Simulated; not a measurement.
# Structure optimisation: titanium, A15

The calculation used an electronic-structure code, DFT, r2SCAN, plane waves (500 eV) with PAW, scalar-relativistic. The PAW files were generated under PBE, with cores re-solved for the functional.

k-point mesh 5×5×5, Fermi-Dirac smearing 0.1 eV, no spin polarisation. Cell and atoms relax.

Starting structure:

```yaml
crystal:
  lattice:
    - [5.20809, 0.00000, 0.00000]
    - [0.00000, 5.20809, 0.00000]
    - [0.00000, 0.00000, 5.20809]
  atoms:
    - { symbol: Ti, position: [0.00000, 0.00000, 0.00000] }
    - { symbol: Ti, position: [0.50000, 0.50000, 0.50000] }
    - { symbol: Ti, position: [0.25000, 0.00000, 0.50000] }
    - { symbol: Ti, position: [0.75000, 0.00000, 0.50000] }
    - { symbol: Ti, position: [0.50000, 0.25000, 0.00000] }
    - { symbol: Ti, position: [0.50000, 0.75000, 0.00000] }
    - { symbol: Ti, position: [0.00000, 0.50000, 0.25000] }
    - { symbol: Ti, position: [0.00000, 0.50000, 0.75000] }
```

Q: The pressure at the start is -1.1 GPa. By how much does the volume change?

A: From 17.66 to 17.47 Å³ per atom, -1.1 %. The final cell has a = 5.189 Å.

Q: How much energy does the relaxation gain?

A: 0.7 meV per atom.

Run time: the r2SCAN relaxation behind this (8 atoms in its input) took 48 s of wall time on 2 threads (processor not recorded). The program was a development build.
